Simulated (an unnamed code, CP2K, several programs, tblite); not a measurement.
Energy against volume for PdS2 (fluorite), at fixed shape and fractional coordinates, computed by several methods (PBE and r2SCAN, where shown, with plane waves in the unnamed code); the cell shown is that of r2SCAN. Space group Fm-3m (No. 225), cubic; a = 5.956 Å in the conventional setting, 17.61 Å³ an atom. Pd has 8 S at 2.58 Å; S has 4 Pd at 2.58 Å. Computed, not measured; no magnetism was allowed, and whether the structure is a known phase isn't checked. Energies count from each curve's lowest point; fits are third-order Birch-Murnaghan.

```cif
data_structure
_symmetry_space_group_name_H-M 'Fm-3m'
_symmetry_Int_Tables_number 225
_cell_length_a 5.9560
_cell_length_b 5.9560
_cell_length_c 5.9560
_cell_angle_alpha 90.000
_cell_angle_beta 90.000
_cell_angle_gamma 90.000
_cell_volume 211.28
loop_
_atom_site_label
_atom_site_type_symbol
_atom_site_symmetry_multiplicity
_atom_site_Wyckoff_symbol
_atom_site_fract_x
_atom_site_fract_y
_atom_site_fract_z
_atom_site_occupancy
Pd1 Pd 4 a 0.00000 0.00000 0.00000 1
S1 S 8 c 0.25000 0.75000 0.75000 1
```

Problem. r2SCAN, on the shape of its own relaxed cell, gives
```tsv
V (Å³/atom)	E (meV/atom)
16.550	25.48
17.079	6.00
17.607	0.00
18.135	5.38
18.663	20.33
```
What equilibrium volume and bulk modulus follow?

Solution. V₀ = 17.61 Å³ an atom and B₀ = 115 GPa.

PBE/SZV (CP2K), on the shape of the cell shown:
```csv
V (Å³/atom),E (meV/atom)
15.494,320.39
16.550,153.09
17.607,57.62
18.663,11.73
19.720,0.00
```
V₀ = 19.65 Å³ an atom and B₀ = 67 GPa. The lowest point lies at an end of the range, so the fit is barely bracketed.

light PBE (260 eV and a coarse mesh), on the shape of the cell shown:
```
V (Å³/atom)  E (meV/atom)
     16.198         67.64
     16.902         33.41
     17.607          0.00
     18.311         15.18
     19.015         39.33
     19.720         84.99
```
The points scatter about the fit by more than 0.3 meV an atom, since at so low a cutoff the number of plane waves jumps with the volume, so no fit is quoted.

PBE, on the shape of its own relaxed cell:
```tsv
V (Å³/atom)	E (meV/atom)
16.696	23.94
17.229	5.59
17.762	0.00
18.295	5.15
18.827	19.31
```
V₀ = 17.76 Å³ an atom and B₀ = 107 GPa.

GFN1-xTB (tblite), on the shape of the cell shown, as a cluster of 96 atoms at the zone centre:
```
V (Å³/atom)  E (meV/atom)
     15.494         17.07
     16.550          0.00
     17.607         39.95
     18.663        120.12
     19.720        228.41
```
V₀ = 16.29 Å³ an atom and B₀ = 144 GPa.

Wall times, where recorded: PBE single point in the unnamed code (11 runs, 3 atoms), 0.39 to 0.73 s each on 2 threads; r2SCAN single point in the unnamed code (5 runs, 3 atoms), 1.8 to 2 s each on 2 threads. They ran on Arm Neoverse V1. The times give a sense of scale. The hosts were shared, and the unnamed code was a development build.
